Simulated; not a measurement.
Method: DFT PBE, scalar-relativistic, plane waves, PAW. Cutoff 420 eV, Γ-centred meshes of about 0.25 Å⁻¹ or finer for metals and 0.3 Å⁻¹ for insulators (2π included), Gaussian smearing. No spin polarisation.

These are static total energies at zero pressure.

Compare these two cells of Tl3B2As3, each relaxed at this level.

1.

```xyz
8
Lattice="4.1887 2.4183 3.8196 -4.1887 2.4183 3.8196 0.0000 -4.8366 3.8196" Properties=species:S:1:pos:R:3 pbc="T T T"
Tl   -1.3567   -2.3499    5.7294
Tl    2.7134    0.0000    5.7294
Tl   -1.3567    2.3499    5.7294
B     0.0000    0.0000   10.5962
B     0.0000    0.0000    0.8626
As    0.9622   -3.1701    3.8196
As    2.2643    2.4183    3.8196
As   -3.2265    0.7518    3.8196
```

2.

```xyz
8
Lattice="3.3791 1.9509 5.0721 -3.3791 1.9509 5.0721 0.0000 -3.9018 5.0721" Properties=species:S:1:pos:R:3 pbc="T T T"
Tl    0.0000    0.0000    7.6082
Tl    0.0000    0.0000   13.5279
Tl    0.0000    0.0000    1.6885
B     0.0000    0.0000    4.5022
B     0.0000    0.0000   10.7142
As    1.6895   -0.9755    5.0721
As   -1.6895   -0.9755    5.0721
As    0.0000    1.9509    5.0721
```

Question: Which form is favoured at zero pressure, and by what margin per atom?

Answer: Cell 1 is lower, by 90 meV/atom. Cell 1 has space group R32 (No. 155), 29.0 Å³/atom and no gap on its mesh; cell 2 has space group R-3m (No. 166), 25.1 Å³/atom and no gap. The shortest distance is 1.73 Å (B–B) in cell 1 and 2.03 Å (B–As) in cell 2. Cell 1 holds B–B pairs (shortest 1.73 Å); in cell 2 the shortest B–B distance is 4.06 Å. The lower one is the more open, so pressure narrows the difference. Even the lower one lies +0.50 eV/atom against the reference forms of the elements (uncorrected), so neither is stable at this level. In cell 1, Tl has 2 B at 3.02 Å and 4 As at 3.11–3.19 Å; around B lie 1 B at 1.73 Å, 3 As at 2.11 Å and 3 Tl at 3.02 Å; As has 2 B at 2.11 Å and 4 Tl at 3.11–3.19 Å. In cell 2, around Tl on a site of symmetry -3m lie 2 B at 3.11 Å and 6 As at 3.20 Å; B is surrounded by 3 As at 2.03 Å, 1 Tl at 2.81 Å and 1 Tl at 3.11 Å; As has 2 B at 2.03 Å and 2 Tl at 3.20 Å; 1 more site not described. Both come from trial cells of a structure search, whose lowest cell (P31m, 24.9 Å³/atom) lies 233 meV/atom below the lower of the two.

These runs have no spin–orbit coupling, which can matter for Tl. Cells relaxed within their symmetry can be saddle points. Some candidate types were left out of the draw beforehand, so a known form may be missing.

Cost: 3 of the runs behind this (PBE cell relaxation; inputs of 8 atoms) needed 2.1 to 5.3 min of wall time each, on one thread of Intel Xeon Platinum 8259CL (Skylake/Cascade Lake). Launch command: `dft run input.yaml --threads 1 --pin off --max-ram 2560MiB --backend cpu --events-out ev --progress --plain --runs-dir out`. The hosts were shared, and the program was a development build.
